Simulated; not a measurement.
# Two states of MnO₂

```
Mn O
1.0
     4.52758    0.00000    0.00000
     0.00000    4.52758    0.00000
     0.00000    0.00000    2.97621
Mn O
2 4
Direct
  0.00000 0.00000 0.00000
  0.50000 0.50000 0.50000
  0.30400 0.30400 0.00000
  0.69600 0.69600 0.00000
  0.80400 0.19600 0.50000
  0.19600 0.80400 0.50000
```

Method: r2SCAN, with U_eff = 2.95 eV on Mn d (all-electron-ortho-atomic projectors); PAW, plane waves to 500 eV, 4×4×6 (shifted by 0.5, 0.5, 0 steps) mesh, fermi-dirac occupations (width 0.0432 eV), atoms fixed.

State A: Mn1 up, Mn2 down (collinear spin). State B: Mn1 up, Mn2 up (collinear spin).

Question: Compare the two self-consistent states.

Answer: State B is lower by 8.6 meV an atom at zero smearing. So small a gap isn't resolved on this mesh where a state is a metal.

| state | free energy (meV/atom) | largest moment in a small sphere (μB) | net moment (μB/cell) | gap on mesh (eV) | pressure (GPa) | largest force (eV/Å) |
| --- | --- | --- | --- | --- | --- | --- |
| A | 9.0 | 2.79 | 0.00 | 0.65 | -18.0 | 0.51 |
| B | 0.0 | 2.95 | 6.09 | metal | -14.3 | 0.40 |

Origin: a known structure type with other elements, at an estimated volume, so it need not be a known compound. Caveats: another magnetic order, which this cell may not hold, can open a gap; the k mesh is coarse if the cell is a metal; atoms or cell far from equilibrium; an odd or shifted mesh can miss the band edges, so this level's true gap may be smaller.

Time and hardware: of two timed runs behind this (inputs of 6 atoms), the shorter took 89 s of wall time and the longer 91 s, on one thread (processor not recorded). The program was a development build.
